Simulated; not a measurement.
## Structure relaxation of PN2

Method: DFT PBE, scalar-relativistic, plane waves, PAW. Cutoff 420 eV, Γ-centred k mesh, Gaussian smearing, no spin polarisation in the final step.

The start puts PN2 on the marcasite structure type (Pnnm, No. 58), with P in place of Fe, N in place of S, at a guessed volume.

```
P N
1.0
     3.94773    0.00000    0.00000
     0.00000    4.81818    0.00000
     0.00000    0.00000    3.00783
P N
2 4
Direct
  0.00000 0.00000 0.00000
  0.50000 0.50000 0.50000
  0.20040 0.37870 0.00000
  0.79960 0.62130 0.00000
  0.70040 0.12130 0.50000
  0.29960 0.87870 0.50000
```

Steps on the 4×4×6 mesh (6 atoms). 10 of 14 steps are shown, and the free energy counts from the last. Trial steps that were taken back and renewals of the plane-wave basis can be among the rows.

| step | ΔF (meV/atom) | V (Å³/atom) | P (GPa) | largest force component (eV/Å) |
| --- | --- | --- | --- | --- |
| 1 | 592.5 | 9.54 | -31.00 | 1.484 |
| 2 | 391.1 | 8.80 | -28.32 | 2.224 |
| 3 | 158.0 | 7.92 | -11.50 | 1.405 |
| 5 | 70.8 | 7.67 | 2.29 | 0.237 |
| 6 | 16.8 | 7.88 | -1.04 | 0.282 |
| 7 | 12.1 | 7.96 | -1.91 | 0.490 |
| 8 | 62.4 | 7.43 | 23.51 | 0.168 |
| 9 | -0.6 | 7.90 | -0.65 | 0.049 |
| 12 | 0.0 | 7.89 | -0.20 | 0.001 |
| 14 | 0.0 | 7.88 | 0.01 | 0.001 |

A final relaxation ran on a 10×10×14 mesh. The relaxed crystal, P4_2/mnm (No. 136):

```cif
data_structure
_symmetry_space_group_name_H-M 'P4_2/mnm'
_symmetry_Int_Tables_number 136
_cell_length_a 4.1944
_cell_length_b 4.1944
_cell_length_c 2.6846
_cell_angle_alpha 90.000
_cell_angle_beta 90.000
_cell_angle_gamma 90.000
_cell_volume 47.23
loop_
_atom_site_label
_atom_site_type_symbol
_atom_site_symmetry_multiplicity
_atom_site_Wyckoff_symbol
_atom_site_fract_x
_atom_site_fract_y
_atom_site_fract_z
_atom_site_occupancy
P1 P 2 a 0.00000 0.00000 0.00000 1
N1 N 4 f 0.30522 0.30522 0.00000 1
```

```yaml
Volume_per_atom: 7.87 Å³
Density: 4.15 g/cm³
Energy_over_the_elements: 0.38 eV/atom
Gap_on_the_10×10×14_mesh: 0 eV (a metal)
```

Energies over the elements count from the elements' standard structures at the same level (N₂ as a molecule), with no empirical corrections.

The final run used a 10×10×14 mesh on its 6-atom cell and 0.10 eV smearing. The k mesh leaves about 4 meV/atom of noise in metals.

A later test with randomly moved atoms came back to it.

Cost: 5 runs of about 5.2 core-minutes in all, on Arm Neoverse V1 (shared hosts).